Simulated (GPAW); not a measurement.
# CoP (P4/mmm) in GPAW: single point with PBE

Aim: the single point of CoP with PBE.

All numbers are computed with GPAW 26.7.0; they aren't measurements. Logs are shortened: lines on timing, memory, paths and dates and some standing lists are left out, and cuts for length are marked. The log counts tension as positive stress, the text compression.

**1. The crystal as given**

Symmetry: P4/mmm, No. 123, tetragonal system. Conventional cell: a = 2.739 Å, b = 2.739 Å, c = 2.960 Å, α = 90.00°, β = 90.00°, γ = 90.00°. Co (site symmetry 4/mmm) is surrounded by 8 P at 2.44 Å and 4 Co at 2.74 Å. P (site symmetry 4/mmm) has 8 Co at 2.44 Å and 4 P at 2.74 Å as nearest neighbours.

The cell was built by a generator and needn't be a form met in nature.

**2. Single point, PBE, collinear spin, ferromagnetic start**

Input file CoP.xyz:

```xyz
2
Lattice="2.7391100000 0.0000000000 0.0000000000 0.0000000000 2.7391100000 0.0000000000 0.0000000000 0.0000000000 2.9604200000" Properties=species:S:1:pos:R:3 pbc="T T T"
Co     0.0000000000      0.0000000000      0.0000000000
P      1.3695550000      1.3695550000      1.4802100000
```

Potentials or basis: GPAW PAW data sets (gpaw-data 1.2.1), pw.

Run with:

```console
$ OMP_NUM_THREADS=1 gpaw run CoP.xyz -p 'mode=PW(600),xc=PBE,kpts={size:(10,10,9),gamma:True},occupations={name:fermi-dirac,width:0.05},nbands=17,convergence={density:1e-05,energy:1e-05},maxiter=150,txt=gpaw.txt' --properties efsMm -w gs.gpw --modify 'atoms.set_initial_magnetic_moments([2.0, 0.0])'
```

Log:

```text
__  _  _
 | _ |_)|_||  |
 |__||  | ||/\| - 26.7.0

Input parameters:
  mode=PW(ecut=600.0),
  convergence={'density': 1e-05, 'energy': 1e-05},
  kpts=MonkhorstPack(size=[10, 10, 9], gamma=True),
  maxiter=150,
  nbands=17,
  occupations=Occupations(name='fermi-dirac', width=0.05),
  xc=XC(name='PBE')

Diagonalizing LCAO Hamiltonian
Converting LCAO to pw mode
   .------.
  /|      |
 * |      |
 | |  P   |
 | .------.
 |/      /
 Co-----*

Atoms  # Å, Bohr magnetons
|   | symbol |        x |        y |        z |    initial magnetic moments |
|---|--------|----------|----------|----------|-----------------------------|
| 0 |     Co | 0.000000 | 0.000000 | 0.000000 | ( 0.0000,  0.0000,  2.0000) |
| 1 |      P | 1.369555 | 1.369555 | 1.480210 | ( 0.0000,  0.0000,  0.0000) |

Unit cell  # Å
| periodic |        x |        y |        z |  lengths |    angles |
|----------|----------|----------|----------|----------|-----------|
|      yes | 2.739110 | 0.000000 | 0.000000 | 2.739110 | 90.000000 |
|      yes | 0.000000 | 2.739110 | 0.000000 | 2.739110 | 90.000000 |
|      yes | 0.000000 | 0.000000 | 2.960420 | 2.960420 | 90.000000 |

Number of symmetries: 16
Symmetry operations  # r_c * U_cc + t_c -> r_c
|    | kind |            matrix            |
|----|------|------------------------------|
|  0 |  E   |  1, 0, 0,  0, 1, 0,  0, 0, 1 |
|  1 |  σ   |  1, 0, 0,  0, 1, 0,  0, 0,-1 |
|  2 |  σ   |  1, 0, 0,  0,-1, 0,  0, 0, 1 |
|  3 |  C2  |  1, 0, 0,  0,-1, 0,  0, 0,-1 |
|  4 |  σ   |  0, 1, 0,  1, 0, 0,  0, 0, 1 |
|  5 |  C2  |  0, 1, 0,  1, 0, 0,  0, 0,-1 |
|  6 |  C4  |  0, 1, 0, -1, 0, 0,  0, 0, 1 |
|  7 |  S4  |  0, 1, 0, -1, 0, 0,  0, 0,-1 |
|  8 |  C4  |  0,-1, 0,  1, 0, 0,  0, 0, 1 |
|  9 |  S4  |  0,-1, 0,  1, 0, 0,  0, 0,-1 |
| 10 |  σ   |  0,-1, 0, -1, 0, 0,  0, 0, 1 |
| 11 |  C2  |  0,-1, 0, -1, 0, 0,  0, 0,-1 |
| 12 |  σ   | -1, 0, 0,  0, 1, 0,  0, 0, 1 |
| 13 |  C2  | -1, 0, 0,  0, 1, 0,  0, 0,-1 |
| 14 |  C2  | -1, 0, 0,  0,-1, 0,  0, 0, 1 |
| 15 |  i   | -1, 0, 0,  0,-1, 0,  0, 0,-1 |

BZ-sampling:
  Number of BZ points: 900
  Number of IBZ points: 105

  Monkhorst-Pack size: [10, 10, 9]
  Monkhorst-Pack shift: [0.05, 0.05, 0.0]

K-points  # in reciprocal-cell coordinates
|     |                                coordinates |     weight |
|-----|--------------------------------------------|------------|
|   0 | (  0.00000000,   0.00000000,   0.00000000) | 0.00111111 |
|   1 | (  0.00000000,   0.00000000,   0.11111111) | 0.00222222 |
|   2 | (  0.00000000,   0.00000000,   0.22222222) | 0.00222222 |
|   3 | (  0.00000000,   0.00000000,   0.33333333) | 0.00222222 |
|   4 | (  0.00000000,   0.00000000,   0.44444444) | 0.00222222 |
|   5 | (  0.10000000,   0.00000000,   0.00000000) | 0.00444444 |
|   6 | (  0.10000000,   0.00000000,   0.11111111) | 0.00888889 |
|   7 | (  0.10000000,   0.00000000,   0.22222222) | 0.00888889 |
|   8 | (  0.10000000,   0.00000000,   0.33333333) | 0.00888889 |
|   9 | (  0.10000000,   0.00000000,   0.44444444) | 0.00888889 |
| ... |                                            |            |
| 104 | (  0.50000000,   0.50000000,   0.44444444) | 0.00222222 |

Plane wave coefficients: 764
Cutoff: 600.0 eV

Spin-components: 2 (collinear spins)
Bands:           17
Projectors:      11
Spin-degeneracy: 1
Datatype:        complex128

Parallelization:
  kpt:    1
  domain: 1
  band:   1

Density:
  Valence electrons: 14.0
  Components: 2
  Grid points: [16 16 18]
  Charge: 0.0  # |e|

Potential:
  Grid points: [16 16 18]

species:
  Co:
    name:    Cobalt
    Z:       27.0
    valence: 9
    core:    18
    charge:  0.0  # [|e|]
    compensation charges:
      type: gauss
      rc: 0.32  # [Å]
      lmax: 2
    cutoffs:
      filter: 1.87  # [Å]
      core: 2.55  # [Å]
    projectors
    | kind |    occ | energy [eV] | rcut [Å] |
    |------|--------|-------------|----------|
    |   4s |  2.000 |      -5.469 |    1.005 |
    |   4p |  0.000 |      -1.277 |    1.058 |
    |   3d |  7.000 |      -8.205 |    1.005 |
    |    s |        |      21.742 |    1.005 |
    |    p |        |      25.934 |    1.058 |
    |    d |        |      19.007 |    1.005 |

    Using partial waves for Co as LCAO basis

  P:
    name:    Phosphorus
    Z:       15.0
    valence: 5
    core:    10
    charge:  0.0  # [|e|]
    compensation charges:
      type: gauss
      rc: 0.30  # [Å]
      lmax: 2
    cutoffs:
      filter: 1.69  # [Å]
      core: 1.81  # [Å]
    projectors
    | kind |    occ | energy [eV] | rcut [Å] |
    |------|--------|-------------|----------|
    |   3s |  2.000 |     -13.968 |    0.953 |
    |   3p |  3.000 |      -5.506 |    0.953 |
    |    s |        |      13.244 |    0.953 |
    |    p |        |      21.705 |    0.953 |
    |    d |        |       0.000 |    0.953 |

    Using partial waves for P as LCAO basis

Reference energy: -47205.623564  # eV

eigensolver:
  PPCG
  Converge bands: occupied
  niter=2

density mixing:
  MSR1-Mixer
  Pratt-step length: 0.05
  Maximum mixing coefficient: 0.75
  Old densities: 10
  SVD Regularization: 0.005
  Good broyden scale: 1.0
  Trust region scale: 1.0
  Backstep threshold: 4.0
  History deletion threshold: 6.0
  Fourier metric: weight=20.0, sigma=0.015

occupation numbers:
  Fermi-Dirac:
    width: 0.0500  # eV

poisson solver:
  ecut: 4800.0  # eV

xc functional:
  name: PBE with 2 nearest neighbor stencil

convergence criteria:
- Maximum integral of absolute [dens]ity change: 1e-05 electrons / valence electron
- Maximum [total energy] change in last 3 cyles: 1e-05 eV / valence electron
- Maximum integral of absolute [eigenst]ate change: 4e-08 eV^2 / valence electron
maximum number of iterations: 150

SCF iterations
|iter     | |      energy | eigst |  dens |  magmom |
|---------|-|-------------|-------|-------|---------|
|iter:   1| |  -13.783021 | +0.54 |       |  +2.0027|
|iter:   2| |  -13.639459 | -1.77 | -0.83 |  +1.9504|
|iter:   3| |  -13.599576 | -2.71 | -0.94 |  +1.7193|
|iter:   4| |  -13.669359 | -3.01 | -1.17 |  +1.3424|
|iter:   5| |  -13.713910 | -3.02 | -1.43 |  +0.9407|
|iter:   6| |  -13.727260 | -3.34 | -1.75 |  +0.5800|
|iter:   7| |  -13.736354 | -3.22 | -1.77 |  +0.3501|
|iter:   8| |  -13.738436 | -3.72 | -1.83 |  +0.4239|
|iter:   9| |  -13.738946 | -4.53 | -2.54 |  +0.4325|
|iter:  10| |  -13.739026 | -4.79 | -2.83 |  +0.4101|
|iter:  11| |  -13.739019c| -6.08 | -3.51 |  +0.4081|
|iter:  12| |  -13.739018c| -7.66c| -3.93 |  +0.4084|
|iter:  13| |  -13.739017c| -7.78c| -4.32 |  +0.4082|
|iter:  14| |  -13.739017c| -8.38c| -4.99 |  +0.4082|
|iter:  15| |  -13.739017c| -8.87c| -5.32c|  +0.4082|

Converged in 15 steps
Energy contributions relative to reference atoms: (reference = -47205.623564)

Energy contributions:
  Kinetic:          17.591829
  Coulomb:         -13.057998
  Zero:             -0.088400
  External:          0.000000
  Xc:              -18.175381
  Entropy:          -0.018133
  Spinorbit:         0.000000
  ----------------------------
  Free energy:     -13.748084
  Extrapolated:    -13.739017

dipole moment: (-7.332945, -7.332945, -7.925420)  # |e|*Ang

Total magnetic moment: (0.000000, 0.000000, 0.408237)

Local magnetic moments
|        x |        y |        z |
|----------|----------|----------|
| 0.000000 | 0.000000 | 0.421685 |  # Co   0
| 0.000000 | 0.000000 | 0.004952 |  # P    1

Fermi level: 12.433
Eigenvalues  # (at kpt = [0.000, 0.000, 0.000])
| band index |      eig [eV] | occ [0-1] |      eig [eV] | occ [0-1] |
|------------|---------------|-----------|---------------|-----------|
|          0 |        -3.387 |     1.000 |        -3.389 |     1.000 |
|          1 |         8.635 |     1.000 |         8.951 |     1.000 |
|          2 |         8.655 |     1.000 |         9.157 |     1.000 |
|          3 |        10.975 |     1.000 |        11.319 |     1.000 |
|          4 |        10.975 |     1.000 |        11.319 |     1.000 |
|          5 |        11.223 |     1.000 |        11.497 |     1.000 |
|          6 |        11.542 |     1.000 |        11.526 |     1.000 |
|          7 |        13.746 |     0.000 |        13.753 |     0.000 |
|          8 |        13.746 |     0.000 |        13.753 |     0.000 |
|          9 |        18.709 |     0.000 |        18.859 |     0.000 |
|         10 |        19.581 |     0.000 |        19.772 |     0.000 |
|         11 |        21.173 |     0.000 |        21.242 |     0.000 |
|         12 |        29.971 |     0.000 |        29.989 |     0.000 |
|         13 |        29.971 |     0.000 |        29.989 |     0.000 |
|         14 |        31.245 |     0.000 |        31.270 |     0.000 |
|        ... |               |           |               |           |
|         16 |        33.865 |     0.000 |        33.940 |     0.000 |

No gap
No difference between direct/indirect transitions

Forces  # eV/Ang
|       x |       y |       z |
|---------|---------|---------|
| 0.00000 | 0.00000 | 0.00000 |  # Co   0
| 0.00000 | 0.00000 | 0.00000 |  # P    1

Stress tensor  # eV/Ang^3
|         x |         y |         z |
|-----------|-----------|-----------|
| -0.004025 |  0.000000 |  0.000000 |
|  0.000000 | -0.004025 |  0.000000 |
|  0.000000 |  0.000000 | -0.003413 |

# Writing to gs.gpw (mode='')
```

Wall time 39 s (1 thread of Intel Xeon 6975P-C (Granite Rapids), shared host); peak memory 0.19 GiB.

What came out:

- Free energy: -13.7481 eV
- Pressure: 0.6 GPa
- Band gap on the k mesh: none (metal or under the smearing width)
- Net moment: 0.41 μB per cell
- Site moments: Co +0.42; P +0.01 μB

Stress tensor (GPa, compression positive):
```
0.64 0.00 0.00
0.00 0.64 0.00
0.00 0.00 0.55
```

Levels at points of the mesh, in eV from the Fermi level:
Spin up:
```csv
k point,band 3,band 4,band 5,band 6,band 7,band 8,band 9,band 10,band 11,band 12
"(0.00, 0.00, 0.00)",-3.78,-1.46,-1.46,-1.21,-0.89,1.31,1.31,6.28,7.15,8.74
"(0.50, 0.00, 0.00)",-3.57,-2.97,-2.64,-1.27,-0.47,4.26,5.27,6.06,7.45,9.39
"(0.50, 0.50, 0.00)",-6.22,-3.70,-2.45,-2.45,-0.76,-0.12,2.22,3.15,11.49,12.42
```
Spin down:
```csv
k point,band 3,band 4,band 5,band 6,band 7,band 8,band 9,band 10,band 11,band 12
"(0.00, 0.00, 0.00)",-3.28,-1.11,-1.11,-0.94,-0.91,1.32,1.32,6.43,7.34,8.81
"(0.50, 0.00, 0.00)",-3.36,-2.52,-2.44,-0.91,0.17,4.40,5.35,6.05,7.45,9.41
"(0.50, 0.50, 0.00)",-6.22,-3.48,-2.15,-2.15,0.01,0.12,2.50,3.13,11.51,12.45
```

Caveat: a cell with one magnetic atom can't hold antiferromagnetic order, which such compounds often take.
